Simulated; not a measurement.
# Sr2HfF3: from a trial structure to a relaxed crystal

Computed with an electronic-structure code, DFT PBE, scalar-relativistic, plane waves, PAW. Cutoff 420 eV, Γ-centred k mesh, Gaussian smearing, no spin polarisation in the final step.

Sr2HfF3 was placed on the sites of a reported LaAl3Pd2 cell (P6/mmm, No. 191), with Hf in place of La, Sr in place of Pd, F in place of Al, at a guessed volume.

```
Sr Hf F
1.0
     5.59925    0.00000    0.00000
    -2.79962    4.84909    0.00000
     0.00000    0.00000    4.29658
Sr Hf F
2 1 3
Direct
  0.33333 0.66667 0.00000
  0.66667 0.33333 0.00000
  0.00000 0.00000 0.00000
  0.50000 0.00000 0.50000
  0.50000 0.50000 0.50000
  0.00000 0.50000 0.50000
```

Steps on the 12×12×10 mesh (6 atoms). 10 of 17 steps are shown, and the free energy counts from the last. Trial steps that were taken back and renewals of the plane-wave basis can be among the rows.

| step | ΔF (meV/atom) | V (Å³/atom) | P (GPa) |
| --- | --- | --- | --- |
| 1 | 513.1 | 19.44 | 2.31 |
| 2 | 321.5 | 19.74 | 1.21 |
| 4 | 121.2 | 19.78 | 1.49 |
| 5 | 80.9 | 20.14 | -0.03 |
| 7 | 78.2 | 20.08 | -0.14 |
| 10 | 7.9 | 20.68 | 1.36 |
| 11 | 13.9 | 21.87 | -1.65 |
| 13 | 5.3 | 21.20 | -0.02 |
| 14 | 0.4 | 21.20 | 0.38 |
| 17 | 0.0 | 21.38 | 0.01 |

A final relaxation ran on a 6×6×12 mesh. The relaxed crystal, P6/mmm (No. 191):

```
Sr Hf F
1.0
     6.73353    0.00000    0.00000
    -3.36677    5.83141    0.00000
     0.00000    0.00000    3.26807
Sr Hf F
2 1 3
Direct
  0.33333 0.66667 0.00000
  0.66667 0.33333 0.00000
  0.00000 0.00000 0.00000
  0.50000 0.00000 0.50000
  0.50000 0.50000 0.50000
  0.00000 0.50000 0.50000
```

For Sr2HfF3, the volume per atom is 21.39 Å³. The density is 5.31 g/cm³ and the energy over the elements is -1.99 eV/atom. The gap on the 6×6×12 mesh is 0 eV (a metal).

Energies over the elements count from the elements' standard structures at the same level (F₂ as a molecule), with no empirical corrections.

The final run used a 6×6×12 mesh on its 6-atom cell and 0.10 eV smearing. For metals, differences of a few meV/atom aren't resolved. Spin–orbit coupling is left out.

A structure relaxed within its symmetry needn't be a true minimum.

Cost: 3 runs of about 14 core-minutes in all, on Arm Neoverse V1 (shared hosts).